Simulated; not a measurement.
# Competing defect configurations in cubic perovskite SrZrO3, charge 0

Calculated with an electronic-structure code (density functional theory, PAW, plane waves); no spin–orbit coupling unless a column names it. Supercell Sr6Bi2Zr8O24, charge 0, a = 8.260 Å, b = 8.260 Å, c = 8.260 Å, α = 90.00°, β = 90.00°, γ = 90.00°, the single k point (¼, ¼, ¼) without its symmetry partners. All starts hold the same atoms, so total energies compare directly. Each was relaxed with PBEsol in a fixed cell; other functionals are single points on PBEsol atoms.

Starts (places in fractions of the cell):
- start 1: Bi started on a Sr site and Bi started on a Sr site, 4.13 Å apart on the ideal sites at (0.500, 0.500, 0.500; 0.000, 0.500, 0.500)
- start 2: Bi started on a Sr site and Bi started on a Sr site, 5.84 Å apart on the ideal sites at (0.500, 0.500, 0.500; 0.000, 0.000, 0.500)
- start 3: Bi started on a Sr site and Bi started on a Sr site, 7.15 Å apart on the ideal sites at (0.500, 0.500, 0.500; 0.000, 0.000, 0.000)

**Question.** Which start is likely to end lowest, and by about how much?

**Answer.** PBEsol: start 2, by 0.04 eV over the next; HSE06: start 3, by 0.01 eV over the next.

```csv
start,PBEsol energy above the lowest (eV),HSE06 energy above the lowest (eV),"moment (μB; PBEsol, HSE06)",nearest atoms at the end (Å)
start 1,0.53,0.63,0 (no spin),"O 2.34, O 2.50, O 2.68, O 2.86"
start 2,0.00,0.01,0 (no spin),"O 2.24, O 2.27, O 2.35, O 2.38"
start 3,0.04,0.00,0 (no spin),"O 2.46, O 2.47, O 2.47, O 3.22"
```

The functionals order the lowest ends differently, within small differences. The two lowest structures lie within 0.01 eV by HSE06, inside the errors of such a cell. In start 1 the two lie half a cell apart, so each meets a partner on both sides. By HSE06, against the pair started farthest apart (start 3), the nearest (start 1) lies 0.63 eV higher; the far pair isn't yet free of its partner and images.

Nearest atoms count from the first placed atom, else from the first vacant site. Each end is a point of small forces, not tested as a minimum, and a lower structure may exist that no start reached. The ideal cubic host may itself distort, and open points of one kind can be equal by symmetry.

Wall-clock times with 40 atoms in the input: HSE06 single point (3 runs), 35 s to 1.9 min each; PBEsol relaxation (3 runs), 35 s to 2.1 min each. They ran on 8 threads of various AMD EPYC, Arm Neoverse and Intel Xeon processors. Launch command: `dft run in.yaml --threads 8 --pin off --max-ram 13300MiB --runs-dir r --events-out ev --progress --plain`. The times give a sense of scale, and aren't a controlled comparison. The machines were shared, and the program was a development build.
